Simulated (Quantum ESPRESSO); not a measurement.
# SiC (F-43m): a volume series of phonon spectra, part 3 of 9

Wanted: mode Grüneisen parameters of SiC and a free-energy fit over volumes.

Quantum ESPRESSO 7.5; DFT PBE+D3(BJ), scalar-relativistic, plane waves, GBRV ultrasoft pseudopotentials.

So far. Step 2 (Probe on a coarse mesh): The start is under -1.6 GPa at this level and looks like an insulator or semiconductor on this mesh. Step 3 (Finding the static equilibrium): After the last step pw.x solved the final cell once more on a basis chosen for it, which moves the energy without moving the atoms.

## 4. Ground state at this cell

A tight ground state at this cell gives the energy of this member; its pressure is the stress at this cutoff, which can carry an offset from the finite basis.

Input file scf.in:

```
&control
   calculation = 'scf'
   prefix = 'x'
   outdir = './tmp'
   pseudo_dir = './pseudo'
   tprnfor = .true.
   tstress = .true.
/
&system
   ibrav = 0
   nat = 2
   ntyp = 2
   ecutwfc = 45.0
   ecutrho = 270.0
   occupations = 'fixed'
   nbnd = 6
   vdw_corr = 'grimme-d3'
   dftd3_version = 4
   dftd3_threebody = .false.
/
&electrons
   conv_thr = 1.0d-12
   mixing_beta = 0.7
   electron_maxstep = 100
/
ATOMIC_SPECIES
 Si     28.0850  Si.upf
 C      12.0110  C.upf
CELL_PARAMETERS angstrom
     0.000000000    2.173538233    2.173538233
     2.173538233    0.000000000    2.173538233
     2.173538233    2.173538233    0.000000000
ATOMIC_POSITIONS crystal
 Si     0.000000000   0.000000000   0.000000000
 C      0.250000000   0.250000000   0.250000000
K_POINTS automatic
 12 12 12 0 0 0
```

On the command line:

```console
$ OMP_NUM_THREADS=1 mpirun -n 8 pw.x -nk 8 -in scf.in > scf.out
```

The log of the run:

```text
[banner, memory and clock lines left out]
Program PWSCF v.7.5

     Message from routine setup:
     using ibrav=0 with symmetry is DISCOURAGED, use correct ibrav instead

     G-vector sticks info

     bravais-lattice index     =            0
     lattice parameter (alat)  =       5.8087  a.u.
     unit-cell volume          =     138.5889 (a.u.)^3
     number of atoms/cell      =            2
     number of atomic types    =            2
     number of electrons       =         8.00
     number of Kohn-Sham states=            6
     kinetic-energy cutoff     =      45.0000  Ry
     charge density cutoff     =     270.0000  Ry
     scf convergence threshold =      1.0E-12
     mixing beta               =       0.7000
     number of iterations used =            8  plain     mixing
     Exchange-correlation= SLA  PW   PBE  PBE
                           (   1   4   3   4   0   0   0)

     celldm(1)=   5.808729  celldm(2)=   0.000000  celldm(3)=   0.000000
     celldm(4)=   0.000000  celldm(5)=   0.000000  celldm(6)=   0.000000

     crystal axes: (cart. coord. in units of alat)
               a(1) = (   0.000000   0.707107   0.707107 )
               a(2) = (   0.707107   0.000000   0.707107 )
               a(3) = (   0.707107   0.707107   0.000000 )

     reciprocal axes: (cart. coord. in units 2 pi/alat)
               b(1) = ( -0.707107  0.707107  0.707107 )
               b(2) = (  0.707107 -0.707107  0.707107 )
               b(3) = (  0.707107  0.707107 -0.707107 )

     PseudoPot. # 1 for Si read from file:
     ./pseudo/Si.upf
     Pseudo is Ultrasoft + core correction, Zval =  4.0
     Using radial grid of  899 points,  6 beta functions with:
                l(1) =   0
                l(2) =   0
                l(3) =   1
                l(4) =   1
                l(5) =   2
                l(6) =   2
     Q(r) pseudized with  8 coefficients,  rinner =    0.900   0.900   0.900
                                                       0.900   0.900

     PseudoPot. # 2 for C  read from file:
     ./pseudo/C.upf
     Pseudo is Ultrasoft + core correction, Zval =  4.0
     Using radial grid of  721 points,  4 beta functions with:
                l(1) =   0
                l(2) =   0
                l(3) =   1
                l(4) =   1
     Q(r) pseudized with  8 coefficients,  rinner =    1.100   1.100   1.100

     atomic species   valence    mass     pseudopotential
     Si                4.00    28.08500     Si( 1.00)
     C                 4.00    12.01100     C ( 1.00)

     24 Sym. Ops. (no inversion) found

   Cartesian axes

     site n.     atom                  positions (alat units)
         1        Si     tau(   1) = (   0.0000000   0.0000000   0.0000000  )
         2        C      tau(   2) = (   0.3535534   0.3535534   0.3535534  )

     DFT-D3 Dispersion Correction (no 3-body):
       Reference C6 values for interpolation:

         atom   Coordination number   C6
         C          0.000            98.23
         C          0.987            86.49
         C          1.998            58.72
         C          2.999            51.56
         C          3.984            36.41
         Si         0.000           635.71
         Si         0.951           540.53
         Si         1.944           466.25
         Si         2.941           443.01
         Si         3.868           299.55

       Values used:

         atom   Coordination number  R0_AB[au]  C6      C8
         Si         6.126            3.583    299.55  21425.58
         C          4.060            2.750     36.56   1057.47

         Molecular C6 ( Ry / a.u.^6 ) =       537.43

     number of k points=    72
                       cart. coord. in units 2pi/alat
        k(    1) = (   0.0000000   0.0000000   0.0000000), wk =   0.0011574
        k(    2) = (   0.0589256   0.0589256  -0.0589256), wk =   0.0092593
        k(    3) = (   0.1178511   0.1178511  -0.1178511), wk =   0.0092593
        k(    4) = (   0.1767767   0.1767767  -0.1767767), wk =   0.0092593
        k(    5) = (   0.2357023   0.2357023  -0.2357023), wk =   0.0092593
        k(    6) = (   0.2946278   0.2946278  -0.2946278), wk =   0.0092593
        k(    7) = (  -0.3535534  -0.3535534   0.3535534), wk =   0.0046296
        k(    8) = (   0.1178511   0.0000000  -0.0000000), wk =   0.0069444
        k(    9) = (   0.1767767   0.0589256  -0.0589256), wk =   0.0277778
        k(   10) = (   0.2357023   0.1178511  -0.1178511), wk =   0.0277778
        k(   11) = (   0.2946278   0.1767767  -0.1767767), wk =   0.0277778
        k(   12) = (   0.3535534   0.2357023  -0.2357023), wk =   0.0277778
        k(   13) = (  -0.2946278  -0.4124790   0.4124790), wk =   0.0277778
        k(   14) = (  -0.2357023  -0.3535534   0.3535534), wk =   0.0277778
        k(   15) = (  -0.1767767  -0.2946278   0.2946278), wk =   0.0277778
        k(   16) = (  -0.1178511  -0.2357023   0.2357023), wk =   0.0277778
[...]
k(   65) = (  -0.2357023  -0.4714045   0.7071068), wk =   0.0277778
        k(   66) = (  -0.1767767  -0.4124790   0.6481812), wk =   0.0555556
        k(   67) = (  -0.1178511  -0.3535534   0.5892557), wk =   0.0277778
        k(   68) = (  -0.1178511  -0.4714045   0.7071068), wk =   0.0277778
        k(   69) = (  -0.0589256  -0.4124790   0.6481812), wk =   0.0555556
        k(   70) = (   0.0000000  -0.3535534   0.5892557), wk =   0.0277778
        k(   71) = (  -0.7071068   0.2357023   0.0000000), wk =   0.0138889
        k(   72) = (  -0.7071068   0.3535534   0.0000000), wk =   0.0069444

     Dense  grid:    10417 G-vectors     FFT dimensions: (  32,  32,  32)

     Smooth grid:     5673 G-vectors     FFT dimensions: (  25,  25,  25)

     Initial potential from superposition of free atoms

     starting charge       7.9993, renormalised to       8.0000
     Starting wfcs are    8 randomized atomic wfcs

     per-process dynamical memory:    20.7 Mb

     Self-consistent Calculation

     iteration #  1     ecut=    45.00 Ry     beta= 0.70
     Davidson diagonalization with overlap
     ethr =  1.00E-02,  avg # of iterations =  3.1

     total energy              =     -21.00802926 Ry
     estimated scf accuracy    <       0.43633631 Ry

     iteration #  2     ecut=    45.00 Ry     beta= 0.70
     Davidson diagonalization with overlap
     ethr =  5.45E-03,  avg # of iterations =  2.0

     total energy              =     -21.14012970 Ry
     estimated scf accuracy    <       0.14349754 Ry

     iteration #  3     ecut=    45.00 Ry     beta= 0.70
     Davidson diagonalization with overlap
     ethr =  1.79E-03,  avg # of iterations =  1.7

[...]
total energy              =     -21.16157236 Ry
     estimated scf accuracy    <          6.5E-11 Ry

     iteration # 13     ecut=    45.00 Ry     beta= 0.70
     Davidson diagonalization with overlap
     ethr =  3.16E-13,  avg # of iterations =  2.6

     total energy              =     -21.16157236 Ry
     estimated scf accuracy    <          1.5E-11 Ry

     iteration # 14     ecut=    45.00 Ry     beta= 0.70
     Davidson diagonalization with overlap
     ethr =  1.89E-13,  avg # of iterations =  1.0

     total energy              =     -21.16157236 Ry
     estimated scf accuracy    <          5.8E-12 Ry

     iteration # 15     ecut=    45.00 Ry     beta= 0.70
     Davidson diagonalization with overlap
     ethr =  1.00E-13,  avg # of iterations =  2.0

     End of self-consistent calculation

          k = 0.0000 0.0000 0.0000 (   725 PWs)   bands (ev):

    -5.9024   9.5518   9.5518   9.5518  15.8837  16.9140

          k = 0.0589 0.0589-0.0589 (   712 PWs)   bands (ev):

    -5.7658   8.8260   9.4567   9.4567  16.1142  17.0742

          k = 0.1179 0.1179-0.1179 (   712 PWs)   bands (ev):

    -5.3600   7.1794   9.2211   9.2211  15.9703  17.4331

          k = 0.1768 0.1768-0.1768 (   703 PWs)   bands (ev):

    -4.6995   5.2504   8.9442   8.9442  15.6152  17.5113

          k = 0.2357 0.2357-0.2357 (   697 PWs)   bands (ev):

    -3.8232   3.3579   8.7058   8.7058  15.3129  17.2391

          k = 0.2946 0.2946-0.2946 (   715 PWs)   bands (ev):

    -2.8565   1.7470   8.5501   8.5501  15.1249  16.9363

          k =-0.3536-0.3536 0.3536 (   718 PWs)   bands (ev):

    -2.3062   0.9770   8.4964   8.4964  15.0622  16.8163

          k = 0.1179 0.0000-0.0000 (   709 PWs)   bands (ev):

    -5.7202   9.0126   9.2107   9.2107  16.1937  16.6001

          k = 0.1768 0.0589-0.0589 (   702 PWs)   bands (ev):

    -5.4040   7.7317   8.8712   9.1236  15.9881  16.8657

          k = 0.2357 0.1179-0.1179 (   704 PWs)   bands (ev):

    -4.8277   5.9249   8.5529   8.8791  15.7274  17.1861

          k = 0.2946 0.1768-0.1768 (   708 PWs)   bands (ev):

    -4.0193   4.0386   8.3310   8.5393  15.4568  17.0088

          k = 0.3536 0.2357-0.2357 (   707 PWs)   bands (ev):

    -3.0615   2.3249   8.2099   8.2405  15.2816  16.6745

          k =-0.2946-0.4125 0.4125 (   707 PWs)   bands (ev):

    -2.2776   1.1849   7.9572   8.2887  15.2596  16.5057

          k =-0.2357-0.3536 0.3536 (   707 PWs)   bands (ev):

    -2.4751   1.4550   7.8222   8.4626  15.3836  16.5851

          k =-0.1768-0.2946 0.2946 (   709 PWs)   bands (ev):

    -3.3879   2.8630   7.8305   8.7327  15.6075  16.9234

          k =-0.1179-0.2357 0.2357 (   717 PWs)   bands (ev):

    -4.3122   4.6593   7.9951   9.0500  15.9052  17.3686

          k =-0.0589-0.1768 0.1768 (   702 PWs)   bands (ev):

[...]
k =-0.0000-0.1179 0.1179 (   699 PWs)   bands (ev):

[...]
k = 0.2357 0.0000-0.0000 (   693 PWs)   bands (ev):

[...]
k = 0.2946 0.0589-0.0589 (   700 PWs)   bands (ev):

[...]
k = 0.3536 0.1179-0.1179 (   700 PWs)   bands (ev):

[...]
k = 0.4125 0.1768-0.1768 (   709 PWs)   bands (ev):

[...]
k =-0.2357-0.4714 0.4714 (   706 PWs)   bands (ev):

[...]
k =-0.1768-0.4125 0.4125 (   706 PWs)   bands (ev):

[...]
k =-0.1179-0.3536 0.3536 (   703 PWs)   bands (ev):

[...]
k =-0.0589-0.2946 0.2946 (   711 PWs)   bands (ev):

[...]
k = 0.0000-0.2357 0.2357 (   710 PWs)   bands (ev):

[...]
k = 0.3536 0.0000 0.0000 (   713 PWs)   bands (ev):

[...]
k = 0.4125 0.0589-0.0589 (   710 PWs)   bands (ev):

[...]
k = 0.4714 0.1179-0.1179 (   703 PWs)   bands (ev):

[...]
k =-0.1768-0.5303 0.5303 (   703 PWs)   bands (ev):

[...]
k =-0.1179-0.4714 0.4714 (   706 PWs)   bands (ev):

[...]
k =-0.0589-0.4125 0.4125 (   701 PWs)   bands (ev):

[...]
k = 0.0000-0.3536 0.3536 (   708 PWs)   bands (ev):

[...]
k = 0.4714 0.0000-0.0000 (   717 PWs)   bands (ev):

[...]
k = 0.5303 0.0589-0.0589 (   704 PWs)   bands (ev):

[...]
k =-0.1179-0.5893 0.5893 (   709 PWs)   bands (ev):

[...]
k =-0.0589-0.5303 0.5303 (   707 PWs)   bands (ev):

[...]
k = 0.5893 0.0000-0.0000 (   708 PWs)   bands (ev):

[...]
k = 0.0000-0.5893 0.5893 (   704 PWs)   bands (ev):

[...]
k =-0.7071 0.0000 0.0000 (   692 PWs)   bands (ev):

[...]
k = 0.2357 0.1179 0.0000 (   701 PWs)   bands (ev):

[...]
k = 0.2946 0.1768-0.0589 (   707 PWs)   bands (ev):

[...]
k = 0.3536 0.2357-0.1179 (   708 PWs)   bands (ev):

[...]
k = 0.3536 0.1179 0.0000 (   702 PWs)   bands (ev):

[...]
k = 0.4125 0.1768-0.0589 (   703 PWs)   bands (ev):

[...]
k = 0.0000-0.2357 0.3536 (   706 PWs)   bands (ev):

[...]
k = 0.4714 0.1179-0.0000 (   704 PWs)   bands (ev):

[...]
k =-0.1179-0.5893 0.7071 (   708 PWs)   bands (ev):

[...]
k =-0.0589-0.5303 0.6482 (   709 PWs)   bands (ev):

[...]
k =-0.0000-0.4714 0.5893 (   709 PWs)   bands (ev):

[...]
k =-0.7071 0.1179-0.0000 (   716 PWs)   bands (ev):

[...]
k =-0.2357-0.4714 0.7071 (   709 PWs)   bands (ev):

[...]
k =-0.1768-0.4125 0.6482 (   710 PWs)   bands (ev):

[...]
k =-0.1179-0.3536 0.5893 (   702 PWs)   bands (ev):

[...]
k =-0.1179-0.4714 0.7071 (   708 PWs)   bands (ev):

    -1.3394   2.7442   5.0212   5.8106  13.7847  16.8579

          k =-0.0589-0.4125 0.6482 (   709 PWs)   bands (ev):

    -0.8230   2.4560   4.3905   5.5997  14.3397  17.9829

          k = 0.0000-0.3536 0.5893 (   706 PWs)   bands (ev):

    -0.9989   2.5827   4.1972   5.9554  14.6801  18.1621

          k =-0.7071 0.2357 0.0000 (   708 PWs)   bands (ev):

    -0.6736   2.2489   5.0196   5.1455  13.5600  16.6898

          k =-0.7071 0.3536 0.0000 (   700 PWs)   bands (ev):

    -0.6103   2.5206   4.5312   4.8376  14.7753  19.0880

     highest occupied, lowest unoccupied level (ev):     9.5518   10.9146

!    total energy              =     -21.16157236 Ry
     estimated scf accuracy    <          1.8E-13 Ry

     The total energy is the sum of the following terms:
     one-electron contribution =       5.66988208 Ry
     hartree contribution      =       2.32907515 Ry
     xc contribution           =      -8.13211375 Ry
     ewald contribution        =     -20.98381871 Ry
     DFT-D3 Dispersion         =      -0.04459713 Ry

     convergence has been achieved in  15 iterations

     Forces acting on atoms (cartesian axes, Ry/au):

     atom    1 type  1   force =    -0.00000000   -0.00000000   -0.00000000
     atom    2 type  2   force =     0.00000000    0.00000000    0.00000000

     Total force =     0.000000     Total SCF correction =     0.000000

     Computing stress (Cartesian axis) and pressure

          total   stress  (Ry/bohr**3)                   (kbar)     P=       -0.04
  -0.00000024   0.00000000   0.00000000           -0.04        0.00        0.00
   0.00000000  -0.00000024  -0.00000000            0.00       -0.04       -0.00
   0.00000000  -0.00000000  -0.00000024            0.00       -0.00       -0.04

     XML data file, charge density, pseudopotentials, collected wavefunctions
```

Elapsed: 2.1 s, on 8 MPI ranks of Arm Neoverse V2, shared host; 16 s of CPU time.

This step gave:

```
pressure : -0.004 GPa
```

On a basis chosen for the relaxed cell the pressure is -0.004 GPa, small enough for phonons.

## 5. Ph1.000 field d3hess

Input file d3hess.in:

```
&input
   prefix = 'x'
   outdir = './tmp'
   step = 0.001
/
```

On the command line:

```console
$ d3hess.x -in d3hess.in > d3hess.out
```

The log of the run:

```text
[banner, memory and clock lines left out]
Program d3hess v.7.5

     ./tmp/x.save/

     IMPORTANT: XC functional enforced from input :
     Exchange-correlation= PBE
                           (   1   4   3   4   0   0   0)
     Any further DFT definition will be discarded
     Please, verify this is what you really want

     G-vector sticks info

     Differentiation step:           0.001000000000
     DFT-D3 version:    4
     DFT-D3 threebody: F
     Using a general (and memory consuming) algorithm for any q

 |G(force)| =   8.9826089013824561E-003  supercell gradient
 |G(force)| =   8.7979148830385157E-009  supercell gradient for atoms in the unit cell
 |G(force)| =   8.7979148830385157E-009  unit cell gradient

     Number of images for CN:    9   9   9

     Number of images for VdW:   21  21  21

     DFT-D3 dispersion forces in the unit cell:
     atom    1 type  1   force =     0.00000000    0.00000000    0.00000000
     atom    2 type  2   force =    -0.00000000   -0.00000000   -0.00000000

     Number of cells replicated along each semiaxis:   21  21  21

     Number of cells used for Hessian allocations:   21  21  21
     Number of cells in the supercell (Hessian):     79507
     Number of atoms in the supercell (Hessian):    159014
     Hessian allocation dimensions:   2862252

     Three body terms in DFT-D3 disabled for Hessian calculation
     Displacement step:    1   1  -1

 |G(force)| =   1.4226737266600143E-002  supercell gradient
 |G(force)| =   1.7340034646610258E-007  supercell gradient for atoms in the unit cell
 |G(force)| =   1.7340034646610258E-007  unit cell gradient
     Displacement step:    1   1   1

 |G(force)| =   1.4227057837665124E-002  supercell gradient
 |G(force)| =   1.8474547983045725E-007  supercell gradient for atoms in the unit cell
 |G(force)| =   1.8474547983045725E-007  unit cell gradient
 |H(unit cell)| =   3.5228057957113575E-007
     Displacement step:    1   2  -1

 |G(force)| =   1.4226737266600890E-002  supercell gradient
 |G(force)| =   1.7340034646650717E-007  supercell gradient for atoms in the unit cell
 |G(force)| =   1.7340034646650717E-007  unit cell gradient
     Displacement step:    1   2   1

 |G(force)| =   1.4227057837665541E-002  supercell gradient
 |G(force)| =   1.8474547983050651E-007  supercell gradient for atoms in the unit cell
 |G(force)| =   1.8474547983050651E-007  unit cell gradient
 |H(unit cell)| =   3.5228057957044139E-007
     Displacement step:    1   3  -1

 |G(force)| =   1.4226737266600217E-002  supercell gradient
 |G(force)| =   1.7340034646666739E-007  supercell gradient for atoms in the unit cell
 |G(force)| =   1.7340034646666739E-007  unit cell gradient
     Displacement step:    1   3   1

 |G(force)| =   1.4227057837664233E-002  supercell gradient
 |G(force)| =   1.8474547983020012E-007  supercell gradient for atoms in the unit cell
 |G(force)| =   1.8474547983020012E-007  unit cell gradient
 |H(unit cell)| =   3.5228057957085040E-007
     Displacement step:    2   1  -1

 |G(force)| =   8.9829218611295163E-003  supercell gradient
 |G(force)| =   1.1702541740137544E-007  supercell gradient for atoms in the unit cell
 |G(force)| =   1.1702541740137544E-007  unit cell gradient
     Displacement step:    2   1   1

 |G(force)| =   8.9825020154230498E-003  supercell gradient
 |G(force)| =   1.0553319102030063E-007  supercell gradient for atoms in the unit cell
 |G(force)| =   1.0553319102030063E-007  unit cell gradient
 |H(unit cell)| =   2.1669335673910331E-007
     Displacement step:    2   2  -1

 |G(force)| =   8.9829218611295180E-003  supercell gradient
 |G(force)| =   1.1702541739906182E-007  supercell gradient for atoms in the unit cell
 |G(force)| =   1.1702541739906182E-007  unit cell gradient
     Displacement step:    2   2   1

 |G(force)| =   8.9825020154230134E-003  supercell gradient
 |G(force)| =   1.0553319101886583E-007  supercell gradient for atoms in the unit cell
 |G(force)| =   1.0553319101886583E-007  unit cell gradient
 |H(unit cell)| =   2.1669335673283082E-007
     Displacement step:    2   3  -1

 |G(force)| =   8.9829218611296238E-003  supercell gradient
 |G(force)| =   1.1702541739785243E-007  supercell gradient for atoms in the unit cell
 |G(force)| =   1.1702541739785243E-007  unit cell gradient
     Displacement step:    2   3   1

 |G(force)| =   8.9825020154231400E-003  supercell gradient
 |G(force)| =   1.0553319101516930E-007  supercell gradient for atoms in the unit cell
 |G(force)| =   1.0553319101516930E-007  unit cell gradient
 |H(unit cell)| =   2.1669335672542571E-007

     Writing Hessian on file: ./tmp/x.hess
```

Elapsed: 2.6 s, on 1 thread.

[end of part 3 of 9]

[Logs are printed without paths, hosts, clocks, repeated set-up lines and the standing remarks that a program may print on its own settings, such as how far it seeks lower states.]

[Hosts, paths, dates, database ids (printed as entryN), source tags and the programs' standing remarks are cut or masked in the printed files.]

[A step with changed settings may run another functional than the one named; its input shows which.]

[Of the runs on displaced cells, only some may be shown.]
